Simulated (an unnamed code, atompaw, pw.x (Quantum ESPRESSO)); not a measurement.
## pw.x on bcc Ra: one setting changed

Potential: PAW, atompaw 4.2.0.5, PBE; core [Xe] 4f14 5d10, reference 6s2 6p6 6d0 7s2 7p0; waves: 6s (bound): rc 3.00 bohr; 7s (bound): rc 3.00 bohr; 6p (bound): rc 2.25 bohr; 7p (bound, empty): rc 3.00 bohr; 6d (bound, empty): rc 3.00 bohr; 6d channel at 0.4 Ry: rc 3.00 bohr; local part: troulliermartins scheme with l = 3 at 0 Ry, radius 2.55 bohr; core correction: smooth core density matched at 1.95 bohr; augmentation: besselshape compensation charge, radius 2.85 bohr; PAW radius 3.00 bohr; waves and projectors: custom polynom vanderbiltortho.

The reference run (k-mesh 9³, cutoffs 40/400 Ry, Fermi–Dirac 0.01 Ry, mixing_beta 0.4, conv_thr 1e-9, no spin) gives 0.34 GPa at 68.232 Å³/atom, where all-electron LAPW gives 0.34 GPa. This run, with its own iteration cap, changes degauss to 0, a wrong or extreme entry chosen on purpose.

```
&control
  calculation='scf', prefix='x', pseudo_dir='./', outdir='./tmp', tstress=.true., disk_io='none'
/
&system
  ibrav=0, nat=1, ntyp=1, ecutwfc=40, ecutrho=400, nbnd=12,
  occupations='smearing', smearing='fd', degauss=0
/
&electrons
  conv_thr=1e-09, mixing_beta=0.4, electron_maxstep=70
/
ATOMIC_SPECIES
Ra 1.0 Ra.UPF
CELL_PARAMETERS angstrom
  -2.57420247 2.57420247 2.57420247
  2.57420247 -2.57420247 2.57420247
  2.57420247 2.57420247 -2.57420247
ATOMIC_POSITIONS crystal
Ra 0.0000 0.0000 0.0000
K_POINTS automatic
9 9 9 0 0 0
```

```bash
pw.x < Ra.scf.in > Ra.scf.out
```

How does the run end?

It stops with "set_occupations: smearing requires a value for gaussian broadening (degauss)".

```
Error in routine  set_occupations (1):
      smearing requires a value for gaussian broadening (degauss)
```

The run took about 0.9 s on one core of a shared host (Intel(R) Xeon(R) Platinum 8375C CPU @ 2.90GHz, 128 threads, 992 GiB, load 63).

The version of Quantum ESPRESSO was 7.5.
